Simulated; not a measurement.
# Pressure against volume in ErSi

The structure comes from a generated guess, relaxed at this level; another structure or a mixture of phases may lie lower.

Computed with DFT PBE, scalar-relativistic, plane waves, PAW, and for the lanthanide a 4f-in-core norm-conserving potential. Cutoff 770 eV, Γ-centred 12×12×8 mesh (4-atom cell), Gaussian smearing of 0.10 eV, no spin polarisation.

```
Er Si
1.0
     4.44735    0.00000    0.00000
    -2.22368    3.85152    0.00000
     0.00000    0.00000    5.43741
Er Si
2 2
Direct
  0.33333 0.66667 0.25000
  0.66667 0.33333 0.75000
  0.00000 0.00000 0.50000
  0.00000 0.00000 0.00000
```

The cell was set to several volumes, with shape and atoms relaxed at each where symmetry leaves them free. Pressure is positive in compression, and energies count from the lowest row. No row has a gap on its mesh.

| row | V (Å³/atom) | P (GPa) | ΔE (meV/atom) |
| --- | --- | --- | --- |
| 1 | 20.490 | 12.20 | 95.7 |
| 2 | 21.189 | 8.44 | 50.7 |
| 3 | 21.887 | ? | ? |
| 4 | 22.586 | 2.38 | 4.9 |
| 5 | 23.284 | -0.04 | 0.0 |
| 6 | 23.983 | -2.12 | 5.0 |
| 7 | 24.682 | -3.90 | 18.4 |
| 8 | 25.613 | -5.80 | 47.1 |

Problem. Find B = −V·ΔP/ΔV from rows 4 and 6 and from rows 1 and 2, and from the two its slope B′ and its value B0 at zero pressure.

Solution. Rows 4 and 6 give −(22.586 + 23.983)/2 × (-2.12 − (2.38))/(23.983 − 22.586) = 75.0 GPa at a mean pressure of 0.13 GPa. Rows 1 and 2 give −(20.490 + 21.189)/2 × (8.44 − (12.20))/(21.189 − 20.490) = 112.1 GPa at a mean pressure of 10.32 GPa. So B′ = (112.1 − 75.0)/(10.32 − (0.13)) = 3.64 and B0 = 75.0 − 3.64 × (0.13) = 74.5 GPa. A third-order Birch–Murnaghan fit to all the energies gives B0 = 74.9 GPa and B′ = 4.1.

Problem. Estimate the pressure and energy of row 3.

Solution. From row 5, V0 = 23.284 × (1 + (-0.04)/74.5) = 23.271 Å³/atom. Murnaghan's form P = (B0/B′)·[(V0/V)^B′ − 1] gives (74.5/3.64) × [(23.271/21.887)^3.64 − 1] = 5.12 GPa; the computed pressure is 5.19 GPa, so the estimate is off by -0.07 GPa. The work of compression from row 4, with the mean of the two pressures, gives ΔE = 4.9 + (5.12 + 2.38)/2 × (22.586 − 21.887)/160.2 × 1000 = 21.3 meV/atom (1 eV/Å³ = 160.2 GPa); the computed value is 21.2 meV/atom.

All volumes keep the k mesh of the relaxed cell. A structure relaxed within its symmetry needn't be a true minimum.

The lanthanide is trivalent by construction, without f bands, f moments or other valences.

Wall time of the runs with 4 atoms in the input, where recorded: PBE fixed-volume relaxation (7 runs), 60 s to 1.8 min each; PBE cell relaxation (2 runs), 79 to 95 s each. They ran on one thread of Arm Neoverse V2. Launch command: `dft run input.yaml --threads 1 --pin off --max-ram 2816MiB --backend cpu --events-out ev --progress --plain --runs-dir out`. Each time covers all that its run computed. The hosts were shared, and the program was a development build.
